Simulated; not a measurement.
## Notes on Rb2Br3

```yaml
crystal:
  lattice:
    - [0.00000, 4.18185, 0.00000]
    - [8.61883, -2.09092, 0.00000]
    - [-3.09893, 2.09092, -9.84840]
  atoms:
    - { symbol: Br, position: [0.95230, 0.63580, 0.73120] }
    - { symbol: Br, position: [0.04770, 0.36420, 0.26880] }
    - { symbol: Br, position: [0.77090, 0.66050, 0.11870] }
    - { symbol: Br, position: [0.22910, 0.33950, 0.88130] }
    - { symbol: Rb, position: [0.41720, 0.78670, 0.95230] }
    - { symbol: Rb, position: [0.58280, 0.21330, 0.04770] }
    - { symbol: Rb, position: [0.13330, 0.98070, 0.71410] }
    - { symbol: Rb, position: [0.86670, 0.01930, 0.28590] }
    - { symbol: Br, position: [0.65970, 0.80690, 0.48750] }
    - { symbol: Br, position: [0.34030, 0.19310, 0.51250] }
```

Method: PBE, no spin polarisation; PAW, plane waves to 420 eV, 5×5×5 Γ-centred mesh, fermi-dirac occupations (width 0.1 eV), atoms fixed.

(1) Describe some of the short contacts.

(2) What is the formation energy?

(3) Is the cell too large or too small?

(4) Which atom feels the largest force, and which way?

(5) What happens at the Fermi level?

Origin: a known structure type with other elements, at an estimated volume, so it need not be a known compound. Caveats: many states at the Fermi level without spin polarisation, so a magnetic state may lie lower; the Fermi level lies in a narrow band between gaps, which spin or distortion may split; the k mesh is coarse if the cell is a metal.

Results:

(1) Br–Rb at 3.03 Å: least valence density 0.17 e/Å³ and ELF 0.10 there. Rb–Rb at 3.51 Å: least valence density 0.05 e/Å³ and ELF 0.02 there. Br–Br at 3.63 Å: least valence density 0.06 e/Å³ and ELF 0.06 there. Both are smooth PAW fields, read partly inside the augmentation spheres.

(2) -0.78 eV an atom against the elements' usual phases (free molecules for gases, crystals otherwise, with no correction for O₂ or N₂), so it is bound against them; other compounds may still compete. Relaxing would lower it.

(3) The pressure is 4.8 GPa (compression positive), so with the atoms held at these fractions the cell would first expand. The principal stresses 4.1, 4.8, 5.3 GPa differ, so its shape would change too.

(4) The largest is on Br1 (and as large on other atoms): 0.62 eV/Å, components (-0.51, 0.00, 0.35). It makes 143° with the line to a nearest neighbour, Rb7 at 3.03 Å, pointing away from it.

(5) It is a metal, with about 14 states/eV a cell as the mean within 0.25 eV of the Fermi level, mostly Br p (98 %).

Timing: the run behind this (10 atoms in its input) took 55 s of wall time on one thread (processor not recorded). The program was a development build.
